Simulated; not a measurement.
Level of theory: DFT PBE, scalar-relativistic, plane waves, PAW. All cells share a 420 eV cutoff and Γ-centred k meshes spaced at most about 0.3 Å⁻¹ (about 0.25 or finer for metals, 2π included). No spin polarisation in the final relaxations.

Temperature and zero-point effects are left out. All come from trial cells, and lower structures may exist.

Task: Order these relaxed structures of CaHf by energy, lowest first, with the energy over the lowest of them.
A.

```
CELL_PARAMETERS angstrom
0.00000 3.81942 3.81942
3.81942 0.00000 3.81942
3.81942 3.81942 0.00000
ATOMIC_POSITIONS crystal
Ca 0.50000 0.50000 0.50000
Ca 0.75000 0.75000 0.75000
Hf 0.00000 0.00000 0.00000
Hf 0.25000 0.25000 0.25000
```

B.

```
CELL_PARAMETERS angstrom
5.61645 0.00000 0.00000
-2.80823 4.86399 0.00000
0.00000 0.00000 5.31162
ATOMIC_POSITIONS crystal
Ca 0.33333 0.66667 0.25000
Ca 0.66667 0.33333 0.75000
Hf 0.00000 0.00000 0.00000
Hf 0.00000 0.00000 0.50000
```

C.

```
CELL_PARAMETERS angstrom
3.83492 0.00000 0.00000
0.00000 3.83492 0.00000
0.00000 0.00000 3.83492
ATOMIC_POSITIONS crystal
Ca 0.50000 0.50000 0.50000
Hf 0.00000 0.00000 0.00000
```

D.

```
CELL_PARAMETERS angstrom
3.29134 0.00000 0.00000
-1.64567 2.85038 0.00000
0.00000 0.00000 5.86411
ATOMIC_POSITIONS crystal
Ca 0.66667 0.33333 0.00000
Hf 0.00000 0.00000 0.50000
```

Result: D (0 meV/atom), A (139 meV/atom), C (277 meV/atom), B (497 meV/atom). Forms: D Ca and Hf ordered on hcp sites, P-6m2; A NaTl (B32) type, Fd-3m; C caesium chloride type, Pm-3m; B P6_3/mmc. Counting all near atoms (those within 1.25 times the shortest distance at each site; a plus sign parts nearer from farther groups): D has Ca 12, Hf 12; A has Ca 8+6, Hf 8+6; C has Ca 8+6, Hf 8+6; B has Ca 6+6, Hf 2. Even the lowest lies +0.47 eV/atom against the elements.

These runs have no spin–orbit coupling, which can matter for Hf. A magnetic state wasn't ruled out in cells without spin, among them P-6m2, Fd-3m, P6_3/mmc. Cells relaxed within their symmetry can be saddle points. Some types were kept out of the candidates beforehand, so the set may lack a known form.

Timing: 4 of the runs behind this (PBE cell relaxation; inputs of 2 to 4 atoms) needed 30 s to 4.4 min of wall time each, on one thread of Arm Neoverse V1. Launch command: `dft run input.yaml --threads 1 --pin off --max-ram 2560MiB --backend cpu --events-out ev --progress --plain --runs-dir out`. The hosts were shared with other jobs. The program was a development build.
